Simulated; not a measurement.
Level of theory: DFT PBE, scalar-relativistic, plane waves, PAW. Cutoff 420 eV, Γ-centred meshes of about 0.25 Å⁻¹ or finer for metals and 0.3 Å⁻¹ for insulators (2π included), Gaussian smearing. No spin polarisation.

These are static total energies at zero pressure.

Two forms of Os₃Au were relaxed alike.

A.

Space group P4/mmm (No. 123). a = 2.761 Å, b = 2.761 Å, c = 7.940 Å, α = 90.00°, β = 90.00°, γ = 90.00°
```json
{"atom": "Os", "site": "2h", "symmetry": "4mm", "x": "0.5000", "y": "0.5000", "z": "0.2334"}
{"atom": "Os", "site": "1a", "symmetry": "4/mmm", "x": "0.0000", "y": "0.0000", "z": "0.0000"}
{"atom": "Au", "site": "1b", "symmetry": "4/mmm", "x": "0.0000", "y": "0.0000", "z": "0.5000"}
```

B.

Space group Pm-3m (No. 221). a = 3.915 Å, b = 3.915 Å, c = 3.915 Å, α = 90.00°, β = 90.00°, γ = 90.00°
```tsv
atom	site	symmetry	x	y	z
Os	3c	4/mm.m	0.5000	0.0000	0.5000
Au	1a	m-3m	0.0000	0.0000	0.0000
```

Question: Which placement of the atoms is lower in energy, and by how much?

Answer: A is lower, by 286 meV/atom. The two share one framework of sites and differ in which element sits where. A has Os and Au ordered on fcc sites, space group P4/mmm (No. 123), 15.1 Å³/atom and no gap on its mesh; B has the Cu3Au (L1_2) type, space group Pm-3m (No. 221), 15.0 Å³/atom and no gap. Counting all near atoms (those within 1.25 times the shortest distance at each site), A and B both have Os 12, Au 12. Even the lower one lies +0.41 eV/atom against the reference forms of the elements (uncorrected), so neither is stable at this level. In A, around Os on a site of symmetry 4mm lie 8 Os at 2.69–2.76 Å and 4 Au at 2.88 Å; around Os on a site of symmetry 4/mmm lie 12 Os at 2.69–2.76 Å; around Au lie 4 Au at 2.76 Å and 8 Os at 2.88 Å. In B, Os has 4 Au at 2.77 Å and 8 Os at 2.77 Å; Au has 12 Os at 2.77 Å. Both come from trial cells of a structure search.

Spin–orbit coupling, which can matter for Au and Os, is left out. A magnetic state wasn't ruled out in cells without spin, among them Pm-3m. Trial moments fell under 0.15 μB along the way in P4/mmm; another start might hold them. With atoms moved at random, A came back. B had no clear such test and can be a saddle point.

Wall time of the runs, where recorded: PBE single point (2 runs, 4 atoms), 5.7 to 9.5 s each on one thread; PBE cell relaxation (2 runs, 4 atoms), 29 to 90 s each on one thread; PBE phonon run, 30 min on 3 threads. They ran on Arm Neoverse V2. Launch command of the longest: `dft run input.yaml --threads 3 --pin off --max-ram 7680MiB --backend cpu --events-out ev --progress --plain --runs-dir out`. This isn't a like-for-like benchmark. The hosts were shared with other jobs. The program was a development build.
